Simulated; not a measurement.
Input

```yaml
crystal:
  lattice:
    - [2.2688275408, 0.0, 0.0]
    - [0.0, 2.2688275408, 0.0]
    - [0.0, 0.0, 2.2688275408]
  atoms:
    - { symbol: Cr, position: [0.0, 0.0, 0.0] }
hamiltonian:
  xc: blyp
  pseudopotentials:
    kind: paw
    paw:
      Cr: "pseudopotentials/Cr.paw"
basis:
  ecutwfc: 420
  fft_grid_basis: typed
kpoints:
  mp_grid: { grid: [15, 15, 15], shift: [0, 0, 0] }
magnetization:
  spin_polarized: false
scf:
  occupations: { method: fermi_dirac, width: 0.1 }
  lower_state_search: "off"
output:
  stress: true
  write_density: true
  write_potential: true
  elf: true
  volumetric_format: npy
```

and its output:

```
Engine: dft, aarch64-unknown-linux-gnu
Pseudopotentials: kind: paw
Pseudopotential: Cr, paw, valence charge 14, recommended cutoff 420 eV (normal) 
Functional definition: BLYP
  parameter beta = 0.0042
  parameter a = 0.04918
  parameter b = 0.132
  parameter c = 0.2533
  parameter d = 0.349
  exchange = b88_x(beta = beta)
  correlation = lyp_c(a = a, b = b, c = c, d = d)
Crystal: 1 atoms, lattice volume = 11.679 Å³
Basis set: ecut = 420 eV, 251 PW (Γ), exchange–correlation on 32×32×32 points (8 copies of the dense FFT grid, shifted against one another)
Bands: 11, of which v1, the nominal top of the filled ones, is band 7 counted from 1 (6 counted from 0)
Symmetry: 48 space group operations
Space group: Pm-3m (ITA 221), of the structure as read, at distance tolerance 2.3e-5 Å
k-points: 120 of 3375
Non-local potential: Cr, projectors of the file, l = 0: 3, l = 1: 2, l = 2: 3, l = 3: 1
PAW form: soft (Blöchl's): semilocal exchange-correlation on the pseudo side does not see the compensation charge
PAW frozen core: Cr, regenerated for the run's functional, and the local potential with it (the file was generated under x = pbe(κ = 0.804, μ = 0.2195149727645171), c = pbe(β = 0.06672455060314922))
PAW one-centre angular grid: Cr, 590 points (default); XC on 64 Gauss nodes
Initial density: superposition of atomic densities (neutral atoms: chi_scale 0, normalization atom), corrected by the library's trained network
Initial wavefunctions: pseudopotential atomic-orbital guess
Functional: x = b88, c = lyp
SCF iter   1: F=—  HF=-3383.623801 eV  |F-HF|=—  |Δ(HF+E_count)|=         —  Δρ=1.82e-2  dr2=3.15e-2  ethr=1.77e-3  ⟨swp⟩=3.8  Hψ=6435  notcnv=0
SCF iter   2: F=—  HF=-3383.616836 eV  |F-HF|=—  |Δ(HF+E_count)|=   6.97e-3  Δρ=5.05e-3  dr2=2.33e-3  ethr=2.25e-4  ⟨swp⟩=2.4  Hψ=2835  notcnv=0
SCF iter   3: F=—  HF=-3383.616344 eV  |F-HF|=—  |Δ(HF+E_count)|=   4.92e-4  Δρ=1.85e-3  dr2=2.42e-4  ethr=1.67e-5  ⟨swp⟩=1.6  Hψ=1479  notcnv=0
SCF iter   4: F=—  HF=-3383.616376 eV  |F-HF|=—  |Δ(HF+E_count)|=   3.25e-5  Δρ=4.11e-4  dr2=1.20e-5  ethr=1.73e-6  ⟨swp⟩=2.0  Hψ=1694  notcnv=0
SCF iter   5: F=—  HF=-3383.616416 eV  |F-HF|=—  |Δ(HF+E_count)|=   3.98e-5  Δρ=4.60e-5  dr2=1.56e-7  ethr=8.57e-8  ⟨swp⟩=2.0  Hψ=1699  notcnv=0
SCF iter   6: F=-3383.616416 eV  HF=-3383.616416 eV  |F-HF|=3.37e-10  |Δ(HF+E_count)|=   3.63e-8  Δρ=8.00e-6  dr2=4.08e-9  ethr=7.14e-10  ⟨swp⟩=7.8  Hψ=7745  notcnv=0
SCF 1 converged in 6 iterations: F = -3383.616416 eV  dr2 = 4.08e-9
SCF converged after 6 iterations
Free energy (F): -3383.616416 eV
Harris-Foulkes:  -3383.616416 eV  (|F-HF|=3.37e-10)
Internal energy: -3383.569041 eV  (E = F + TS)
E sigma→0 (E₀):  -3383.592729 eV
Entropy (-TS):   -0.047375 eV (-47.375 meV/atom)
Fermi energy:    19.717883 eV
--- Per-component energies (eV) ---
  E_band       = -137.790761
  E_kinetic    = 348.083770
  E_local      = -1259.906469  (includes V_loc(G=0)·N_el)
  E_nonlocal   = 82.953952
  E_hartree    = 556.153157
  E_xc         = -138.468697
  E_vxc        = -176.215363  (∫ρ·V_xc dr)
  E_paw        = -1207.657729  (= ΣΔE_a)
  E_vpaw       = -245.010428  (= ΣTr[D̂ρ^β])
  E_aug_tail   = 0.000349  (compensation charges beyond the density's cutoff)
  E_ewald      = -1764.742165
  E_core_change = 0.014790  (= ΣΔE_core)
  E_smearing   = -0.047375  (= −TS)
  E_closure    = -0.000000  (closes the sum)
  Σ components = -3383.616416   (vs F -3383.616416, Δ=0.00e0)
--- Stress (GPa, compression-positive) ---
       29.317159      -0.000000       0.000000
        0.000000      29.317159       0.000000
        0.000000       0.000000      29.317159
  P = ⅓ Tr σ = 29.3172 GPa (293.172 kbar)
--- Band table (eV; the first three rows and the last of 120) ---
  k-point 0: bands = ["-51.9094", "-22.5620", "-22.5620", "-22.5620", "12.2508", "16.1072", "16.1072", "22.5290", "22.5290", "22.5290", "40.6204"]
  k-point 1: bands = ["-51.8996", "-22.6238", "-22.5567", "-22.5567", "12.4046", "16.1413", "16.2289", "22.4156", "22.4156", "22.5378", "39.2897"]
  k-point 2: bands = ["-51.8718", "-22.7969", "-22.5419", "-22.5419", "12.8446", "16.2388", "16.5844", "22.1044", "22.1044", "22.5626", "36.8614"]
  k-point 119: bands = ["-51.2597", "-23.5183", "-23.5160", "-23.5160", "16.3991", "16.4792", "16.4792", "23.8980", "23.8980", "31.5323", "34.4105"]
```

Timing: the BLYP equation of state behind this took 0.98 s (wall time) on 2 threads of Arm Neoverse V1. The host was shared, and the program was a development build.
